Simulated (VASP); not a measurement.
A VASP 6.6.1 single-point calculation on BaH2

INCAR

```
LASPH = .TRUE.
NBANDS = 13
EDIFF = 1E-7
GGA = CA
PREC = Accurate
IBRION = -1
LWAVE = .FALSE.
LREAL = .FALSE.
SIGMA = 0.02
ENCUT = 600
NELM = 120
ISIF = 2
LCHARG = .FALSE.
ISMEAR = -1
NSW = 0
```

KPOINTS

```
KPOINTS created by Atomic Simulation Environment
0
Gamma
6 6 6
0 0 0
```

POSCAR

```
Ba H
 1.0000000000000000
    -0.0207000000000000    3.0977999999999999    3.1320999999999999
     3.1522000000000001   -0.1103000000000000    3.2216999999999998
     3.0802000000000000    3.1154000000000002   -0.0383000000000000
 Ba  H
   1   2
Cartesian
  3.1487774800000001 -0.0791928200000000  3.2012410899999999
  1.6539692800000001  1.2966807700000000  1.6452960900000000
  4.9726928099999999  4.8741648000000000  4.5385854600000002
```

The recommended LDA PAW datasets give the neutral cell 12 valence electrons.

Command

```
mpirun -np 1 vasp_std
```

OSZICAR

```
N       E                     dE             d eps       ncg     rms          rms(c)
DAV:   1     0.573162241238E+02    0.57316E+02   -0.55320E+03  2912   0.874E+02
DAV:   2    -0.787162351712E+01   -0.65188E+02   -0.61772E+02  3768   0.147E+02
DAV:   3    -0.113614847893E+02   -0.34899E+01   -0.34714E+01  4113   0.348E+01
DAV:   4    -0.114507325701E+02   -0.89248E-01   -0.89228E-01  3705   0.499E+00
DAV:   5    -0.114521916684E+02   -0.14591E-02   -0.14591E-02  4077   0.497E-01    0.559E+00
DAV:   6    -0.106114601430E+02    0.84073E+00   -0.52155E-01  3402   0.343E+00    0.295E+00
DAV:   7    -0.103952148338E+02    0.21625E+00   -0.62324E-01  3632   0.350E+00    0.782E-01
DAV:   8    -0.104031928924E+02   -0.79781E-02   -0.63686E-02  3277   0.137E+00    0.319E-01
DAV:   9    -0.104011289492E+02    0.20639E-02   -0.10803E-02  3467   0.517E-01    0.196E-01
DAV:  10    -0.104008983267E+02    0.23062E-03   -0.12242E-03  3397   0.183E-01    0.506E-02
DAV:  11    -0.104008366719E+02    0.61655E-04   -0.24095E-04  3662   0.734E-02    0.148E-02
DAV:  12    -0.104008387950E+02   -0.21231E-05   -0.18235E-05  3522   0.238E-02    0.991E-03
DAV:  13    -0.104008389956E+02   -0.20059E-06   -0.37885E-07  3557   0.377E-03    0.532E-03
DAV:  14    -0.104008383799E+02    0.61577E-06   -0.12864E-06  3587   0.576E-03    0.248E-04
DAV:  15    -0.104008383919E+02   -0.12027E-07   -0.10994E-07  2708   0.168E-03
   1 F= -.10400838E+02 E0= -.10400838E+02  d E =-.924521E-10
```

Standard output (part)

```
POSCAR found type information on POSCAR BaH
 POSCAR found :  2 types and       3 ions
 LDA part: xc-table for (Slater(with rela. corr.)+CA(PZ))
 , standard interpolation
 POSCAR, INCAR and KPOINTS ok, starting setup
 WAVECAR not read
 entering main loop
```

From OUTCAR

```
k-points           NKPTS =    112   k-points in BZ     NKDIM =    112   number of bands    NBANDS=     13

   NELECT =      12.0000    total number of electrons

   dimension x,y,z NGX =    36 NGY =   36 NGZ =   36
   dimension x,y,z NGXF=    72 NGYF=   72 NGZF=   72

  energy-cutoff  :      600.00
  volume of cell :       63.15
      direct lattice vectors                 reciprocal lattice vectors
    -0.020700000  3.097800000  3.132100000    -0.158882610  0.159065520  0.160900981
     3.152200000 -0.110300000  3.221700000     0.156407840 -0.152770369  0.152131060
     3.080200000  3.115400000 -0.038300000     0.163522608  0.157410368 -0.154605830

 k-points in reciprocal lattice and weights: KPOINTS created by Atomic Simulation Env
   0.00000000  0.00000000  0.00000000       0.005
   0.16666667  0.00000000 -0.00000000       0.009
   0.33333333  0.00000000 -0.00000000       0.009
   0.50000000 -0.00000000 -0.00000000       0.005
   0.00000000  0.16666667  0.00000000       0.009
   0.16666667  0.16666667 -0.00000000       0.009
   0.33333333  0.16666667 -0.00000000       0.009
   0.50000000  0.16666667 -0.00000000       0.009
   ...

 E-fermi :   0.5506

 k-point     1 :       0.0000    0.0000    0.0000
  band No.  band energies     occupation
      1     -26.7515      2.00000
      2     -11.8396      2.00000
      3     -11.7299      2.00000
      4     -11.6926      2.00000
      5      -3.6720      2.00000
      6       0.1936      2.00000
      7       2.8241      0.00000
      8       3.3205      0.00000
      9       3.4470      0.00000
     10       5.0649      0.00000
     11       5.2318      0.00000
     12       8.1271      0.00000
     13       9.3511      0.00000

 k-point     2 :       0.1667    0.0000   -0.0000
  band No.  band energies     occupation
      1     -26.7390      2.00000
      2     -11.9257      2.00000
      3     -11.8163      2.00000
      4     -11.7240      2.00000
      5      -3.2535      2.00000
      6      -0.3948      2.00000
      7       3.0245      0.00000
      8       3.4533      0.00000
      9       4.4687      0.00000
     10       4.9066      0.00000
     11       4.9868      0.00000
     12       7.2858      0.00000
     13      10.3234      0.00000

 k-point     3 :       0.3333    0.0000   -0.0000
  band No.  band energies     occupation
      1     -26.7138      2.00000
      2     -12.2117      2.00000
      3     -11.8713      2.00000
      4     -11.7612      2.00000
      5      -2.5894      2.00000
      6      -0.7747      2.00000
      7       2.9955      0.00000
      8       3.5411      0.00000
      9       4.9830      0.00000
     10       5.3322      0.00000
     11       5.5931      0.00000
     12       8.1021      0.00000
     13       8.7987      0.00000

 k-point     4 :       0.5000   -0.0000   -0.0000
  band No.  band energies     occupation
      1     -26.7011      2.00000
      2     -12.3507      2.00000
      3     -11.8918      2.00000
      4     -11.7789      2.00000
      5      -2.4880      2.00000
      6      -0.5175      2.00000
      7       2.8479      0.00000
      8       3.4110      0.00000
      9       5.0111      0.00000
     10       6.2163      0.00000
     11       6.3985      0.00000
     12       7.5129      0.00000
     13       8.9274      0.00000

 ...

  Total       -0.3093813     -0.3314366     -0.3347172      0.0502151      0.7663938      0.5754427
  in kB       -7.8499135     -8.4095234     -8.4927609      1.2741048     19.4456665     14.6006767
  external PRESSURE =      -8.2507326 kB  Pullay stress =       0.0000000 kB

 POSITION                                       TOTAL-FORCE (eV/Angst)
 -----------------------------------------------------------------------------------
      3.14878     -0.07919      3.20124         0.362033     -0.105330      0.222360
      1.65397      1.29668      1.64530         0.013048      0.505512     -0.198288
      4.97269      4.87416      4.53859        -0.375082     -0.400182     -0.024072
 -----------------------------------------------------------------------------------
    total drift:                               -0.000023     -0.000007      0.000031

  FREE ENERGIE OF THE ION-ELECTRON SYSTEM (eV)
  ---------------------------------------------------
  free  energy   TOTEN  =       -10.4008383919 eV

  energy  without entropy=      -10.4008383918  energy(sigma->0) =      -10.40083839
```

It converged. Results: gap between bands v and c on the k mesh 0.74 eV; least direct gap on the k mesh 1.52 eV; pressure -0.8 GPa; largest force 0.55 eV/Å. Band v is the last that the valence electrons fill when counted band by band, and c is the next.

On sound settings LDA gives a gap of 0.74 eV on its mesh and a pressure of -0.9 GPa for the intended cell.

The run took about 39 s on one core of a shared host (Intel Xeon 6975P-C) and held 0.25 GiB at most.
